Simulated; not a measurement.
All numbers below come from DFT PBE, scalar-relativistic, plane waves, PAW. All cells share a 420 eV cutoff and Γ-centred k meshes spaced at most about 0.3 Å⁻¹ (about 0.25 or finer for metals, 2π included). No spin polarisation.

Temperature and zero-point effects are left out.

Problem. Order these relaxed structures of CaGe2N3 by energy, lowest first, with the energy over the lowest of them.
A.

Space group Cmmm (No. 65). a = 5.291 Å, b = 11.038 Å, c = 3.041 Å, α = 90.00°, β = 90.00°, γ = 90.00°
| atom | site | symmetry | x | y | z |
| --- | --- | --- | --- | --- | --- |
| Ca | 2b | mmm | 0.5000 | 0.0000 | 0.0000 |
| Ge | 4f | ..2/m | 0.2500 | 0.2500 | 0.5000 |
| N | 4i | m2m | 0.5000 | 0.2079 | 0.0000 |
| N | 2d | mmm | 0.0000 | 0.0000 | 0.5000 |

B.

Space group P-3m1 (No. 164). a = 3.154 Å, b = 3.154 Å, c = 7.975 Å, α = 90.00°, β = 90.00°, γ = 120.00°
```tsv
atom	site	symmetry	x	y	z
Ca	1a	-3m.	0.0000	0.0000	0.0000
Ge	2d	3m.	0.3333	0.6667	0.6624
N	1b	-3m.	0.0000	0.0000	0.5000
N	2d	3m.	0.3333	0.6667	0.2035
```

C.

Space group C2/m (No. 12). a = 5.968 Å, b = 8.808 Å, c = 3.559 Å, α = 90.00°, β = 91.54°, γ = 90.00°
```
atom  site  symmetry       x       y       z
  Ca    2a       2/m  0.0000  0.0000  0.0000
  Ge    4g         2  0.5000  0.1398  0.0000
   N    2d       2/m  0.5000  0.0000  0.5000
   N    4e        -1  0.2500  0.2500  0.0000
```

Solution. B (0 meV/atom), C (305 meV/atom), A (847 meV/atom). Counting N atoms around Ca and Ge (those within 1.25 times the shortest such distance or 1.15 times the sum of covalent radii, 1.27 where that leaves under three; a plus sign parts nearer from farther groups): B has Ca 6, Ge 6; C has Ca 4, Ge 2+2; A has Ca 2+4, Ge 4. C holds Ge–Ge pairs (shortest 2.46 Å) (bonds between like non-metal atoms; other contacts aren't counted). All come from invented guesses.

In P-3m1, C2/m, Cmmm an odd number of electrons in the primitive cell allows no gap without spin; a larger cell or a magnetic state could open one. A magnetic state wasn't ruled out in cells without spin, among them P-3m1, C2/m, Cmmm. Cells relaxed within their symmetry can be saddle points. Some candidate types were left out of the draw beforehand, so a known form may be missing.
